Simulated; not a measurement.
The system is NbW.

```xyz
2
Lattice="0.0000 2.6793 2.6793 2.6793 0.0000 2.6793 2.6793 2.6793 0.0000" Properties=species:S:1:pos:R:3 pbc="T T T"
Nb    0.0000    0.0000    0.0000
W     2.6793    2.6793    2.6793
```

The cell was built by a generator and needn't be a form met in nature.

Program: an electronic-structure code. Alike in all runs: potentials or basis built-in PAW; cell as given; smearing fermi-dirac 0.05 eV; the mesh is coarse, so values aren't converged.

**Question.** Order these runs on this cell by their pressure, lowest first.
A. level HSEsol; spin off; k mesh 5 × 5 × 5; cutoff (eV) 420; points for each segment of the path 4
B. level r2SCAN0; spin off; k mesh 5 × 5 × 5; cutoff (eV) 500
C. level r2SCANh; spin off; k mesh 5 × 5 × 5; cutoff (eV) 500
D. level HSE06; spin SOC, no magnetisation; k mesh 4 × 4 × 4; cutoff (eV) 420
E. level HF; spin off; k mesh 5 × 5 × 5; cutoff (eV) 420

**Answer.** A (-8.9 GPa), B (-6.1 GPa), C (-4.4 GPa), D (-2.5 GPa), E (7.4 GPa).

Caveats: all runs use coarse meshes; the PAW data sets come from PBE, with cores solved anew for the run's functional, which leaves a small shift of forces and pressure; the thresholds are loose for stress.

Timing: 5 timed runs behind this (inputs of 2 atoms) took 15 s to 2 min of wall time each (median 26 s), on 2 threads of various Arm Neoverse and Intel Xeon processors. For example: r2SCANh single point, 15 s; HSEsol band structure, 2 min. This isn't a like-for-like benchmark. The hosts were shared, and the program was a development build.
